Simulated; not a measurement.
All numbers below come from DFT PBE, scalar-relativistic, plane waves, PAW. All cells share a 420 eV cutoff and Γ-centred k meshes spaced about 0.3 Å⁻¹ or finer (0.25 for metals, 2π included). No spin polarisation in the final relaxations.

All energies are static (0 K, no zero-point motion). All come from trial cells, and lower structures may exist.

Question: These unrelaxed guesses for Lu2NF3 are each relaxed within their symmetry. Order them by the energy at which they end, lowest first.
1.

```
CELL_PARAMETERS angstrom
6.25000 0.00000 0.00000
0.00000 3.72000 0.00000
0.00000 0.00000 7.30000
ATOMIC_POSITIONS crystal
Lu 0.75000 0.75000 0.89000
Lu 0.25000 0.25000 0.11000
Lu 0.75000 0.25000 0.39000
Lu 0.25000 0.75000 0.61000
N 0.36000 0.25000 0.43000
N 0.64000 0.75000 0.57000
F 0.14000 0.75000 0.93000
F 0.97500 0.75000 0.16500
F 0.86000 0.25000 0.07000
F 0.02500 0.25000 0.83500
F 0.52500 0.25000 0.66500
F 0.47500 0.75000 0.33500
```

2.

```
CELL_PARAMETERS angstrom
5.54000 0.00000 0.00000
0.00000 5.60000 0.00000
-0.91452 0.00000 5.64642
ATOMIC_POSITIONS crystal
Lu 0.72500 0.96000 0.54200
Lu 0.27500 0.46000 0.45800
Lu 0.27500 0.04000 0.95800
Lu 0.72500 0.54000 0.04200
N 0.45000 0.75700 0.22900
N 0.55000 0.25700 0.77100
F 0.93000 0.66800 0.40500
F 0.07000 0.16800 0.59500
F 0.07000 0.33200 0.09500
F 0.93000 0.83200 0.90500
F 0.55000 0.24300 0.27100
F 0.45000 0.74300 0.72900
```

3.

```
CELL_PARAMETERS angstrom
3.96000 0.00000 0.00000
0.00000 3.96000 0.00000
0.00000 0.00000 5.60000
ATOMIC_POSITIONS crystal
Lu 0.50000 0.00000 0.24000
Lu 0.00000 0.50000 0.76000
N 0.00000 0.00000 0.00000
F 0.50000 0.50000 0.00000
F 0.50000 0.50000 0.50000
F 0.00000 0.00000 0.50000
```

4.

```
CELL_PARAMETERS angstrom
5.60000 0.00000 0.00000
0.00000 5.60000 0.00000
0.00000 0.00000 5.60000
ATOMIC_POSITIONS crystal
Lu 0.76500 0.23500 0.50000
Lu 0.23500 0.76500 0.50000
Lu 0.23500 0.23500 0.00000
Lu 0.76500 0.76500 0.00000
N 0.00000 0.00000 0.75000
N 0.00000 0.00000 0.25000
F 0.00000 0.50000 0.75000
F 0.50000 0.00000 0.75000
F 0.50000 0.00000 0.25000
F 0.00000 0.50000 0.25000
F 0.50000 0.50000 0.75000
F 0.50000 0.50000 0.25000
```

Answer: 2 (ends in P2_1, 0 meV/atom), 4 (ends in P4_2/mcm, 11 meV/atom), 1 (ends in P2_1/m, 36 meV/atom), 3 (ends in P-4m2, 62 meV/atom).

Cells relaxed within their symmetry can be saddle points. Some candidate types were left out of the draw beforehand, so a known form may be missing.

Time and hardware: 8 of the runs behind this (PBE cell relaxation; inputs of 6 to 12 atoms) needed 17 s to 4.6 min of wall time each (median 83 s), on 1 to 4 threads of Intel Xeon Platinum 8488C (Sapphire Rapids). Launch command of the longest: `dft run input.yaml --threads 1 --pin off --max-ram 2560MiB --backend cpu --events-out ev --progress --plain --runs-dir out`. The hosts were shared with other jobs. The program was a development build.
